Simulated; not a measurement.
Input

```yaml
crystal:
  lattice:
    - [3.4591594273, 0.0, 0.0]
    - [0.0, 3.4591594273, 0.0]
    - [0.0, 0.0, 3.4591594273]
  atoms:
    - { symbol: Ca, position: [0.0, 0.0, 0.0] }
hamiltonian:
  xc: r2scan
  pseudopotentials:
    kind: paw
    paw:
      Ca: "pseudopotentials/Ca.paw"
basis:
  ecutwfc: 500
  fft_grid_basis: typed
kpoints:
  mp_grid: { grid: [10, 10, 10], shift: [0, 0, 0] }
magnetization:
  spin_polarized: false
scf:
  occupations: { method: fermi_dirac, width: 0.1 }
  lower_state_search: "off"
output:
  stress: true
  write_density: true
  write_potential: true
  elf: true
  volumetric_format: npy
```

Terminal output

```
Engine: dft, x86_64-unknown-linux-gnu
Pseudopotentials: kind: paw
Pseudopotential: Ca, paw, valence charge 10, recommended cutoff 500 eV (meta_gga) 
Functional definition: r2SCAN
  parameter k0 = 0.174
  parameter k1 = 0.065
  parameter a1 = 4.9479
  exchange = r2scan_x(k0 = k0, k1 = k1, a1 = a1)
  correlation = r2scan_c
Crystal: 1 atoms, lattice volume = 41.392 Å³
Basis set: ecut = 500 eV, 1021 PW (Γ), exchange–correlation on 108×108×108 points (64 copies of the dense FFT grid, shifted against one another)
Bands: 9, of which v1, the nominal top of the filled ones, is band 5 counted from 1 (4 counted from 0)
Symmetry: 48 space group operations
Space group: Pm-3m (ITA 221), of the structure as read, at distance tolerance 3.5e-5 Å
k-points: 56 of 1000
Non-local potential: Ca, projectors of the file, l = 0: 3, l = 1: 2, l = 2: 2
PAW form: soft (Blöchl's): semilocal exchange-correlation on the pseudo side does not see the compensation charge
PAW frozen core: Ca, regenerated for the run's functional (the file was generated under x = pbe(κ = 0.804, μ = 0.2195149727645171), c = pbe(β = 0.06672455060314922))
PAW one-centre angular grid: Ca, 302 points (default); XC on 160 Gauss nodes
Initial density: superposition of atomic densities (neutral atoms: chi_scale 0, normalization atom), corrected by the library's trained network
Initial wavefunctions: pseudopotential atomic-orbital guess
Functional: x = r2scan, c = r2scan; τ floored in thin density (d = 2e-4 eV/Å³)
SCF iter   1: F=-1821.279922 eV  HF=-1821.258599 eV  |F-HF|=2.13e-2  |Δ(HF+E_count)|=         —  Δρ=5.54e-3  dr2=1.83e-2  dr2_τ=1.51e-3  ethr=1.77e-3  ⟨swp⟩=5.8  Hψ=4134  notcnv=0
SCF iter   2: F=-1821.285218 eV  HF=-1821.288140 eV  |F-HF|=2.92e-3  |Δ(HF+E_count)|=   2.95e-2  Δρ=3.45e-3  dr2=9.10e-3  dr2_τ=8.51e-5  ethr=1.83e-4  ⟨swp⟩=2.5  Hψ=1304  notcnv=0
SCF iter   3: F=-1821.286651 eV  HF=-1821.286597 eV  |F-HF|=5.34e-5  |Δ(HF+E_count)|=   1.54e-3  Δρ=2.36e-4  dr2=4.61e-5  dr2_τ=2.44e-5  ethr=9.10e-5  ⟨swp⟩=2.5  Hψ=870  notcnv=0
SCF iter   4: F=-1821.286674 eV  HF=-1821.286674 eV  |F-HF|=1.84e-7  |Δ(HF+E_count)|=   7.69e-5  Δρ=1.31e-4  dr2=4.35e-6  dr2_τ=1.05e-6  ethr=4.61e-7  ⟨swp⟩=2.0  Hψ=791  notcnv=0
iter 5 did not close the SCF: its close was put off for the readings that it lacked (scf_convergence_deferred on its scf_iter line)
SCF iter   5: F=-1821.286675 eV  HF=-1821.286675 eV  |F-HF|=6.87e-8  |Δ(HF+E_count)|=   1.32e-6  Δρ=1.69e-5  dr2=9.99e-8  dr2_τ=6.14e-9  ethr=4.35e-8  ⟨swp⟩=2.7  Hψ=746  notcnv=0
SCF iter   6: F=-1821.286675 eV  HF=-1821.286675 eV  |F-HF|=5.14e-9  |Δ(HF+E_count)|=   9.15e-8  Δρ=4.11e-6  dr2=7.26e-9  dr2_τ=4.11e-10  ethr=9.99e-10  ⟨swp⟩=5.1  Hψ=2666  notcnv=0
SCF 1 converged in 6 iterations: F = -1821.286675 eV  dr2 = 7.26e-9
SCF converged after 6 iterations
Free energy (F): -1821.286675 eV
Harris-Foulkes:  -1821.286675 eV  (|F-HF|=5.14e-9)
Internal energy: -1821.264432 eV  (E = F + TS)
E sigma→0 (E₀):  -1821.275554 eV
Entropy (-TS):   -0.022244 eV (-22.244 meV/atom)
Fermi energy:    5.084808 eV
--- Per-component energies (eV) ---
  E_band       = -184.390722
  E_kinetic    = 275.792817
  E_local      = -859.289056  (includes V_loc(G=0)·N_el)
  E_nonlocal   = 63.336652
  E_hartree    = 288.434883
  E_xc         = -135.034579
  E_vxc        = -191.441195  (∫ρ·V_xc dr)
  E_paw        = -863.735263  (= ΣΔE_a)
  E_vpaw       = -61.217576  (= ΣTr[D̂ρ^β])
  E_aug_tail   = -0.000004  (compensation charges beyond the density's cutoff)
  E_vtau       = 11.558751  (kinetic-family band-sum trace: ∫τ·v_τ [+ j·A + Jᵃ·Aᵃ] dr)
  E_ewald      = -590.549217
  E_core_change = -0.220665  (= ΣΔE_core)
  E_smearing   = -0.022244  (= −TS)
  E_closure    = 0.000000  (closes the sum)
  Σ components = -1821.286675   (vs F -1821.286675, Δ=0.00e0)
--- Stress (GPa, compression-positive) ---
        0.360810      -0.000000      -0.000000
        0.000000       0.360810       0.000000
        0.000000       0.000000       0.360810
  P = ⅓ Tr σ = 0.3608 GPa (3.608 kbar)
--- Band table (eV; the first three rows and the last of 56) ---
  k-point 0: bands = ["-38.9215", "-18.9152", "-18.9152", "-18.9152", "0.9061", "6.1306", "6.1306", "9.6467", "9.6467"]
  k-point 1: bands = ["-38.9195", "-18.9389", "-18.9132", "-18.9132", "1.0600", "6.1699", "6.1799", "9.4734", "9.4734"]
  k-point 2: bands = ["-38.9140", "-19.0006", "-18.9078", "-18.9078", "1.5082", "6.1933", "6.3142", "9.0818", "9.0818"]
  k-point 55: bands = ["-38.8583", "-19.0934", "-19.0934", "-19.0934", "5.8092", "5.8092", "5.8092", "10.4299", "10.4299"]
```

Command:

```sh
dft run input.yaml --threads 1 --pin off --max-ram 3584MiB --backend cpu --events-out ev --progress --plain --runs-dir out
```

On 1 thread of Intel(R) Xeon(R) Platinum 8259CL CPU @ 2.50GHz (Skylake/Cascade Lake) (shared host) this took about 7.6 s of wall time and 7.5 s of CPU time.
